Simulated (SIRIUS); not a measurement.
Crystal: TePt.

```
Pt Te
1.0
     3.55919    0.00000    0.00000
     0.00000    3.55919    0.00000
     0.00000    0.00000    3.55919
Pt Te
1 1
Direct
  0.00000 0.00000 0.00000
  0.50000 0.50000 0.50000
```

Measurements of this composition are mostly on another form, of space group No. 166.

Base run:

```yaml
Program: SIRIUS 7.10.0
Functional: revPBE
Potentials_or_basis: PseudoDojo 0.4.1 PBE standard (scalar relativistic)
Cutoff: 1152 eV
Density_cutoff: 4606 eV
k_mesh: 7 × 7 × 7
Occupations: fermi-dirac, width 0.05 eV
Spin: no spin polarisation
```

Its results: band gap on the k mesh none (metal or under the smearing width); pressure -8.1 GPa.

Task: After a change of settings the same cell gave: band gap on the k mesh none (metal or under the smearing width); pressure -9.7 GPa. Which change was it?
A. functional from revPBE to KT2; libxc names from ["XC_GGA_X_PBE_R", "XC_GGA_C_PBE"] to ["XC_GGA_XC_KT2"]
B. functional from revPBE to PBE; libxc names from ["XC_GGA_X_PBE_R", "XC_GGA_C_PBE"] to ["XC_GGA_X_PBE", "XC_GGA_C_PBE"]
C. functional from revPBE to N12; libxc names from ["XC_GGA_X_PBE_R", "XC_GGA_C_PBE"] to ["XC_GGA_X_N12", "XC_GGA_C_N12"]
D. functional from revPBE to RPBE; libxc names from ["XC_GGA_X_PBE_R", "XC_GGA_C_PBE"] to ["XC_GGA_X_RPBE", "XC_GGA_C_PBE"]

Result: B.

Caveats: the potentials were made for another functional, which shifts forces and pressure (some runs).

Run times: 11 timed runs behind this (inputs of 2 atoms) took 52 to 58 s of wall time each (median 55 s), on one thread of Arm Neoverse V2. For example: revPBE single point, 53 s; PBE single point, 54 s; KT2 single point, 55 s; RPBE single point, 56 s; N12 single point, 58 s. This isn't a like-for-like benchmark. The hosts were shared, so the times are rough.
